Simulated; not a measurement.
CsCl (rocksalt): gap against strain (uniaxial along [111], other directions held)

CsCl (rocksalt), relaxed with r2SCAN in a plane-wave code, then strained (uniaxial along [111], other directions held; changes of length per length, axes as in the cell below) with the atoms relaxed again within the symmetry that is left. Space group Fm-3m (No. 225), cubic; a = 7.005 Å in the conventional setting, 42.96 Å³ an atom. Cs has 6 Cl at 3.50 Å; Cl has 6 Cs at 3.50 Å. (Calculated; spin-unpolarised; the phase may be known or hypothetical.)

```xyz
2
Lattice="0.0000 3.5023 3.5023 3.5023 0.0000 3.5023 3.5023 3.5023 0.0000" Properties=species:S:1:pos:R:3 pbc="T T T"
Cs    0.0000    0.0000    0.0000
Cl    3.5023    3.5023    3.5023
```

Gaps are the least over each mesh (PBE 6×6×6, r2SCAN 6×6×6, HSE06 4×4×4 when unstrained) and the special points, which keep their unstrained names; stress is the change from the unstrained cell, compression positive.

```csv
strain (%),"gap, PBE (eV)","gap, r2SCAN (eV)","gap, HSE06 (eV)","edges, HSE06","stress along the strain, r2SCAN (GPa)","energy rise, r2SCAN (meV/atom)"
-3.57,5.009,5.567,6.251,X → Γ,+0.67,3.3
0.0,4.925,5.486,6.170,X → Γ,0.00,0.0
+1.98,4.865,5.428,6.108,X → Γ,-0.36,0.9
+2.0,4.865,5.427,6.107,X → Γ,-0.37,0.9
```

Between zero and the nearest strains the slope of the HSE06 gap against strain is -0.023 eV per percent for negative and -0.031 for positive strain.

The runs are scalar-relativistic, without spin-orbit coupling.

The meshes of the hybrids are coarse, so their gaps aren't converged to the digits shown.

Wall time of the runs with 2 atoms in the input: PBE single point (4 runs), 0.52 to 1.1 s each; r2SCAN single point (4 runs), 1.3 to 3 s each; HSE06 single point (4 runs), 16 to 24 s each. They ran on 2 to 4 threads of Arm Neoverse V1 (where recorded). Launch command of the longest: `dft run input.yaml --threads 4 --pin off --max-ram 3686MiB --backend cpu --events-out ev --progress --plain --runs-dir out`. This isn't a like-for-like benchmark. Some hosts were shared, and the program was a development build.
